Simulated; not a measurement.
The calculation used DFT PBE, scalar-relativistic, plane waves, PAW. All cells share a 420 eV cutoff and Γ-centred k meshes spaced at most about 0.3 Å⁻¹ (about 0.25 or finer for metals, 2π included). No spin polarisation.

Each guess is relaxed in cell and atoms at zero pressure, on a coarse mesh first where it starts far from rest and then on a converged one. The steps can't lower the symmetry of the start, but it can rise. Energies are static (0 K, no zero-point motion).

Two unrelaxed guesses for Mg₃Te₂O:

A.

```xyz
6
Lattice="4.9033 0.0000 0.0000 -2.4516 4.2464 0.0000 0.0000 0.0000 7.5782" Properties=species:S:1:pos:R:3 pbc="T T T"
Mg    0.0000    0.0000    1.6365
Mg    0.0000    0.0000    5.9417
Mg    0.0000    0.0000    3.7891
Te    0.0000    2.8309    0.0000
Te    2.4517    1.4154    0.0000
O     0.0000    0.0000    0.0000
```

B.

```xyz
6
Lattice="4.2427 0.0000 0.0000 -2.1214 3.6743 0.0000 0.0000 0.0000 7.9292" Properties=species:S:1:pos:R:3 pbc="T T T"
Mg    0.0000    0.0000    3.9646
Mg    0.0000    2.4495    0.0000
Mg    0.0000    2.4495    3.9646
Te    2.1214    1.2248    1.9670
Te    2.1214    1.2248    5.9622
O     0.0000    0.0000    0.0000
```

Question: Which guess leads to the lower structure, and by how much?

Answer: B ends lower, by 204 meV/atom. A: P6/mmm at 26.3 Å³/atom → P6/mmm at 38.5 Å³/atom; B: P-6m2 at 20.6 Å³/atom → P-6m2 at 22.9 Å³/atom. Counting O or Te atoms around Mg (for each partner element, those within 1.25 times its shortest distance or 1.15 times the sum of covalent radii, where it is the nearest in units of that sum or under 1.3; a plus sign parts groups by distance over the sum of covalent radii; the shortest distance is added where it exceeds 1.18 times the sum of covalent radii; a slash parts the counts of unlike sites), the end of A has Mg 1+6/12 from 5.7 Å and the end of B has Mg 6/9. End of A. Conventional cell: a = 5.276 Å, c = 9.570 Å. Mg on a site of symmetry 6mm is surrounded by 1 O at 1.87 Å, 1 Mg at 2.91 Å and 6 Te at 3.58 Å; Te has 3 Te at 3.05 Å, 3 O at 3.05 Å and 6 Mg at 3.58 Å; O has 2 Mg at 1.87 Å and 6 Te at 3.05 Å; 1 more site not described. End of B. Conventional cell: a = 4.175 Å, c = 9.094 Å. Around Mg on its first site lie 3 Mg at 2.41 Å and 6 Te at 3.06 Å; Te has 6 Mg at 3.06 Å; around O lie 3 Mg at 2.41 Å; 2 more sites not described.

Ends held by symmetry can be saddle points. Neither end is the lowest form computed: that has space group Cmcm (No. 63) and lies 1.10 eV/atom below the better end. Weakly bound directions are ill-defined at this level, which has no dispersion term (P-6m2, P6/mmm), and this can change margins and order among such cells. Spin–orbit coupling, which can matter for Te, is left out. Some structure types and database cells were kept out of the candidates from the start, so a known form may be missing.
